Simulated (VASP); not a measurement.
# Settings for BN: deformation potentials

BN, F-43m (no. 216), 2 atoms in the cell. PBE, strained cells; PAW potentials N, B (PBE set). VASP 6.6.1.

Wanted: gap against ln V within 0.1 eV.

The series start from Relative volume step: 0.02; Cutoff (eV): 500; k-point spacing (1/Å): 0.3. Each series keeps the choices made before it, and each single choice may use up half of a tolerance. Times cover all steps of a run.

## Relative volume step

| Relative volume step | Gap against ln V (eV) | Time (s) |
|---|---|---|
| 0.06 | -1.07 | 26 |
| 0.02 | -1.06 | 26 |
| 0.01 (reference) | -1.07 | 26 |

Chosen: 0.06, the loosest value from which every tighter one stays within half of the tolerance.

## Cutoff (eV)

| Cutoff (eV) | Gap against ln V (eV) | Time (s) |
|---|---|---|
| 300 | -0.29 | 17 |
| 500 | -1.07 | 26 |
| 640 (reference) | -1.07 | 30 |

Chosen: 500.

## k-point spacing (1/Å)

| k-point spacing (1/Å) | Gap against ln V (eV) | Time (s) |
|---|---|---|
| 0.7 | -1.07 | 14 |
| 0.3 | -1.07 | 26 |
| 0.2 (reference) | -1.07 | 40 |

Chosen: 0.7.

## All choices together

| Input | Gap against ln V (eV) | Time (s) |
|---|---|---|
| quick settings (naive) | -2.43 | 9.8 |
| chosen settings | -1.07 | 14 |
| reference settings throughout | -1.05 | 44 |

The tolerance is met.

## The input

INCAR.step1:
```
SYSTEM = BN
PREC     = Accurate       ! precision mode
ENCUT    = 600            ! plane-wave cutoff, eV
EDIFF    = 1E-7           ! SCF threshold, eV
ISMEAR   = 0              ! smearing method
SIGMA    = 0.05           ! smearing width, eV
ALGO     = Normal         ! electronic algorithm
LREAL    = .FALSE.        ! projectors in reciprocal space
LASPH    = .TRUE.         ! aspherical terms in the spheres
NELM     = 100            ! most SCF steps
LWAVE    = .FALSE.        ! write WAVECAR
LCHARG   = .FALSE.        ! write CHGCAR
IBRION   = 2              ! ionic algorithm
NSW      = 30             ! ionic steps
ISIF     = 3              ! what is computed and relaxed
EDIFFG   = -0.005         ! ionic threshold
KPAR     = 4             
```

INCAR.step2, as INCAR.step1 but for:
```
- ENCUT = 600
- EDIFF = 1E-7
- IBRION = 2
- NSW = 30
- ISIF = 3
- EDIFFG = -0.005
+ ENCUT = 500
+ EDIFF = 1E-6
```

INCAR.step7, as INCAR.step2 but for:
```
+ IBRION = 2
+ NSW = 15
+ EDIFFG = -0.005
```

KPOINTS.step1:
```
k-points
0
Gamma
  11 11 11
```

KPOINTS.step2:
```
Automatic mesh
0
Gamma
  6 6 6
  0 0 0
```

POSCAR.step1:
```
BN
1.0
    0.0000000000      1.8130010000      1.8130010000
    1.8130010000      0.0000000000      1.8130010000
    1.8130010000      1.8130010000      0.0000000000
N B
1 1
Direct
    0.7500000000      0.7500000000      0.7500000000
    0.0000000000      0.0000000000      0.0000000000
```

POSCAR.step2:
```
BN
1.0
    0.0000000000      1.8122639968      1.8122639968
    1.8122639968      0.0000000000      1.8122639968
    1.8122639968      1.8122639968      0.0000000000
N B
1 1
Direct
    0.7500000000      0.7500000000      0.7500000000
    0.0000000000      0.0000000000      0.0000000000
```

POSCAR.step3:
```
BN
1.0
    0.0000000000      1.8478076087      1.8478076087
    1.8478076087      0.0000000000      1.8478076087
    1.8478076087      1.8478076087      0.0000000000
N B
1 1
Direct
    0.7500000000      0.7500000000      0.7500000000
    0.0000000000      0.0000000000      0.0000000000
```

POSCAR.step4:
```
BN
1.0
    0.0000000000      1.7752686366      1.7752686366
    1.7752686366      0.0000000000      1.7752686366
    1.7752686366      1.7752686366      0.0000000000
N B
1 1
Direct
    0.7500000000      0.7500000000      0.7500000000
    0.0000000000      0.0000000000      0.0000000000
```

POSCAR.step5:
```
BN
1.0
    0.0000000000      1.7850800368      1.8666319167
    1.7850800368      0.0000000000      1.8666319167
    1.7850800368      1.7850800368      0.0000000000
N B
1 1
Direct
    0.7500000000      0.7500000000      0.7500000000
    0.0000000000      0.0000000000      0.0000000000
```

POSCAR.step6:
```
BN
1.0
    0.0000000000      1.8394479567      1.7578960769
    1.8394479567      0.0000000000      1.7578960769
    1.8394479567      1.8394479567      0.0000000000
N B
1 1
Direct
    0.7500000000      0.7500000000      0.7500000000
    0.0000000000      0.0000000000      0.0000000000
```

POSCAR.step7:
```
BN
1.0
    0.0543679199      1.8394479567      1.8394479567
    1.8394479567      0.0543679199      1.8394479567
    1.8394479567      1.8394479567      0.0543679199
N B
1 1
Direct
    0.7500000000      0.7500000000      0.7500000000
    0.0000000000      0.0000000000      0.0000000000
```

POSCAR.step8:
```
BN
1.0
   -0.0543679199      1.7850800368      1.7850800368
    1.7850800368     -0.0543679199      1.7850800368
    1.7850800368      1.7850800368     -0.0543679199
N B
1 1
Direct
    0.7500000000      0.7500000000      0.7500000000
    0.0000000000      0.0000000000      0.0000000000
```

Commands (each step's output is kept before the next begins):
```
cat potpaw_PBE.64/N/POTCAR potpaw_PBE.64/B/POTCAR > POTCAR
cp INCAR.step1 INCAR
cp KPOINTS.step1 KPOINTS
cp POSCAR.step1 POSCAR
mpirun -np 8 vasp_std > vasp.out
rm WAVECAR CHG
cp INCAR.step2 INCAR
cp KPOINTS.step2 KPOINTS
cp POSCAR.step2 POSCAR
mpirun -np 8 vasp_std > vasp.out
rm WAVECAR CHG
cp POSCAR.step3 POSCAR
mpirun -np 8 vasp_std > vasp.out
rm WAVECAR CHG
cp POSCAR.step4 POSCAR
mpirun -np 8 vasp_std > vasp.out
rm WAVECAR CHG
cp POSCAR.step5 POSCAR
mpirun -np 8 vasp_std > vasp.out
rm WAVECAR CHG
cp POSCAR.step6 POSCAR
mpirun -np 8 vasp_std > vasp.out
rm WAVECAR CHG
cp INCAR.step7 INCAR
cp POSCAR.step7 POSCAR
mpirun -np 8 vasp_std > vasp.out
rm WAVECAR CHG
cp POSCAR.step8 POSCAR
mpirun -np 8 vasp_std > vasp.out
```

Limits: b and d are read from the valence top without spin-orbit coupling.

The chosen input took VASP 6.6.1 14 s on 8 cores (Intel Xeon 6975P-C (Granite Rapids)), a shared host.
